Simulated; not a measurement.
All numbers below come from an electronic-structure code, DFT PBE, scalar-relativistic, plane waves, PAW. All cells share a 420 eV cutoff and Γ-centred k meshes spaced at most about 0.3 Å⁻¹ (about 0.25 or finer for metals, 2π included). No spin polarisation in the final relaxations.

Temperature and zero-point effects are left out.

Compare these two cells of HfAl2N3, each relaxed at this level.

A. Space group P-6m2 (No. 187), hexagonal, a = 2.965 Å, c = 15.780 Å. Hf has 6 N at 2.24 Å, 6 Hf at 2.96 Å and 6 Al at 3.17–3.18 Å; Al on a site of symmetry -6m2 has 6 N at 2.11 Å, 6 Al at 2.96 Å and 6 Hf at 3.17 Å; Al on a site of symmetry 3m is surrounded by 6 N at 2.11–2.13 Å, 9 Al at 2.96–3.06 Å and 3 Hf at 3.18 Å; Al on a second site of symmetry -6m2 is surrounded by 6 N at 2.13 Å; N on its first site is surrounded by 3 Al at 2.11 Å, 3 Hf at 2.24 Å and 1 N at 2.50 Å; 2 more sites not described.

B. Space group P6_3mc (No. 186), hexagonal, a = 3.250 Å, c = 15.987 Å. Hf has 3 N at 2.07 Å and 1 N at 2.23 Å; Al on its first site is surrounded by 4 N at 1.94–1.95 Å; Al on its second site has 4 N at 1.93–1.94 Å; N on its first site has 4 Al at 1.94 Å; N on its second site is surrounded by 3 Al at 1.95 Å and 1 Hf at 2.23 Å; 1 more site not described.

Task: Which is lower in energy, and by how much?

Result: B is lower, by 0.32 eV/atom. A has space group P-6m2 (No. 187), 10.0 Å³/atom and no gap on its mesh; B has Hf and Al ordered on wurtzite sites, space group P6_3mc (No. 186), 12.2 Å³/atom and no gap. Counting N atoms around Al and Hf (those within 1.25 times the shortest such distance or 1.15 times the sum of covalent radii), A has Hf 6, Al 6 and B has Hf 4, Al 4. The lower one is the more open, so pressure narrows the difference. Both come from invented guesses. A third cell relaxed alike, in P3m1, lies 56 meV/atom below the lower of the two.

Spin–orbit coupling, which can matter for Hf, is left out. Cells relaxed within their symmetry can be saddle points.

Run times: 3 of the runs behind this (PBE cell relaxation; inputs of 12 atoms) took 6.4 to 11 min of wall time each, on one thread of Intel Xeon at 2.5 GHz (Skylake/Cascade Lake). Launch command: `dft run input.yaml --threads 1 --pin off --max-ram 2560MiB --backend cpu --events-out ev --progress --plain --runs-dir out`. The hosts were shared, so the times are rough. The program was a development build.
